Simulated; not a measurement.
All numbers below come from an electronic-structure code, DFT PBE, scalar-relativistic, plane waves, PAW. All cells share a 420 eV cutoff and Γ-centred k meshes spaced at most about 0.3 Å⁻¹ (about 0.25 or finer for metals, 2π included). No spin polarisation.

Temperature and zero-point effects are left out.

Compare these two cells of BC5, each relaxed at this level.

1.

```
B C
1.0
     1.72713   -4.27664    0.00000
     1.72713    4.27664    0.00000
     0.00000    0.00000    4.87323
B C
1 5
Direct
  0.50000 0.50000 0.50000
  0.80105 0.80105 0.23721
  0.19895 0.19895 0.23721
  0.80105 0.80105 0.76279
  0.19895 0.19895 0.76279
  0.50000 0.50000 0.00000
```

2.

```
B C
1.0
     1.98549   -2.18614    0.00000
     1.98549    2.18614    0.00000
     0.00000    0.00000    8.35720
B C
1 5
Direct
  0.50000 0.50000 0.00000
  0.15121 0.84879 0.00000
  0.84879 0.15121 0.00000
  0.66668 0.66668 0.50000
  0.33332 0.33332 0.50000
  0.00000 0.00000 0.50000
```

Question: Which is lower in energy, and by how much?

Answer: Cell 1 is lower, by 114 meV/atom. Cell 1 has space group Cmmm (No. 65), 12.0 Å³/atom and no gap on its mesh; cell 2 has space group Cmmm (No. 65), 12.1 Å³/atom and no gap. Counting C atoms around B (those within 1.25 times the shortest such distance or 1.15 times the sum of covalent radii, 1.27 where that leaves under three), cell 1 has B 4 and cell 2 has B 2. Cell 1 and cell 2 both hold C–C chains. Even the lower one lies +1.49 eV/atom against the reference forms of the elements (uncorrected), so neither is stable at this level. Both come from invented guesses.

Weakly bound directions are ill-defined at this level, which has no dispersion term (Cmmm at 12.0 Å³/atom, Cmmm at 12.1 Å³/atom), and this can change margins and order among such cells. In Cmmm at 12.0 Å³/atom, Cmmm at 12.1 Å³/atom an odd number of electrons in the primitive cell allows no gap without spin; a larger cell or a magnetic state could open one. Cells relaxed within their symmetry can be saddle points.
